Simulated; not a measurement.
Charge transition levels of N started in the widest void in β-Si3N4 (first site at 0.068, 0.075, 0.448 in fractions of the cell)

Supercell of 43 atoms (a = 7.625 Å, b = 7.625 Å, c = 8.731 Å, α = 90.00°, β = 90.00°, γ = 120.00°), the single k point (¼, ¼, ¼) without its symmetry partners, the program with PAW and plane waves, without spin–orbit coupling. Each charge state was relaxed with PBEsol; other functionals are single points on PBEsol atoms; where several starts ran, each row takes the lowest. The valence top and gap of the host come from its small cell on a dense mesh, with the band extrema sought between the mesh points, lined up by the mean potential. Energies hold the monopole and alignment terms (assumed dielectric constant 8) and put the Fermi level at the host's valence top.

PBEsol (host gap 4.19 eV):

```tsv
charge	energy less that of q = +1 (eV)	moment (μB)	nearest atoms to the placed atom or the middle of the vacant sites (Å)
+1	0.000	0 (no spin)	N 1.59, N 1.64, Si 2.15, Si 2.15
0	0.539	1.0	N 1.48, Si 1.98, N 2.46, N 2.47
−1	1.789	0 (no spin)	N 1.49, Si 1.66, Si 1.98, N 2.28
−2	4.943	1.0	Si 1.76, Si 1.79, N 2.17, N 2.46
−3	6.438	0 (no spin)	Si 1.77, Si 1.77, Si 1.81, N 2.27
```

**Question.** Where do the PBEsol transition levels lie? A level (q/q′) is [E(q′) − E(q)]/(q − q′).

**Answer.** Among the charges computed, from the valence top: (+1/0) at 0.54 eV; (0/−1) at 1.25 eV; (−1/−3) at 2.32 eV. The state −2 is never the lowest among those computed.

**Question.** With a host gap of 5.76 eV, estimate where HSE06 puts the levels of the charges +1, 0, −1, −2, −3.

**Answer.** Among the charges computed, from the valence top: (+1/0) at 1.14 eV; (0/−1) at 2.18 eV; (−1/−3) at 3.37 eV. The state −2 is never the lowest among those computed.

HSE06 (host gap 5.76 eV):

| charge | energy less that of q = +1 (eV) | moment (μB) | nearest atoms to the placed atom or the middle of the vacant sites (Å) |
| --- | --- | --- | --- |
| +1 | 0.000 | 0 (no spin) | N 1.59, N 1.64, Si 2.15, Si 2.15 |
| 0 | 1.143 | 1.0 | N 1.48, Si 1.98, N 2.46, N 2.47 |
| −1 | 3.324 | 0 (no spin) | N 1.49, Si 1.66, Si 1.98, N 2.28 |
| −2 | 7.481 | 1.0 | Si 1.76, Si 1.79, N 2.17, N 2.46 |
| −3 | 10.064 | 0 (no spin) | Si 1.77, Si 1.77, Si 1.81, N 2.27 |

**Question.** By HSE06 the formation energies against the elements at the valence top are 4.60 eV (q = +1), 5.75 eV (q = 0), 7.93 eV (q = −1), 12.09 eV (q = −2), 14.67 eV (q = −3). Which of these states is stable with the Fermi level 2.88 eV above the valence top?

**Answer.** E(q) + q·E_F gives 7.48 eV (q = +1), 5.75 eV (q = 0), 5.05 eV (q = −1), 6.33 eV (q = −2), 6.03 eV (q = −3), so q = −1.

Semilocal functionals tend to spread a hole or an electron that a hybrid traps, and a hybrid on PBEsol atoms lacks the distortion that traps it.

Each state relaxed from few starts and may have missed a lower structure; the structure can change with the charge, also beyond the atoms listed.

The alignment term reaches 1.33 eV here, and the levels are uncertain by a good part of that.

Cost: 17 of the runs behind this (inputs of 2 to 43 atoms) needed 2.1 to 91 s of wall time each (median 39 s), on 2 to 8 threads of Arm Neoverse V2 (where recorded), plus one NVIDIA GB300 GPU for 3 of the runs. Of these: PBEsol single point (4 runs, 2 to 42 atoms), 2.1 to 6.9 s each on 7 to 8 threads, plus one NVIDIA GB300 GPU for one of the runs; PBEsol relaxation (2 runs, 43 atoms), 8.6 to 60 s each on 7 to 8 threads, plus one NVIDIA GB300 GPU for one of the runs; HSE06 single point (8 runs, 2 to 43 atoms), 7.1 to 91 s each on 2 to 8 threads, plus one NVIDIA GB300 GPU for one of the runs. Launch command of the longest: `dft run in.yaml --threads 7 --pin off --max-ram 13300MiB --runs-dir r --events-out ev --progress --plain`. Each time covers all that its run computed. Some machines were shared, so the times are rough. The program was a development build.
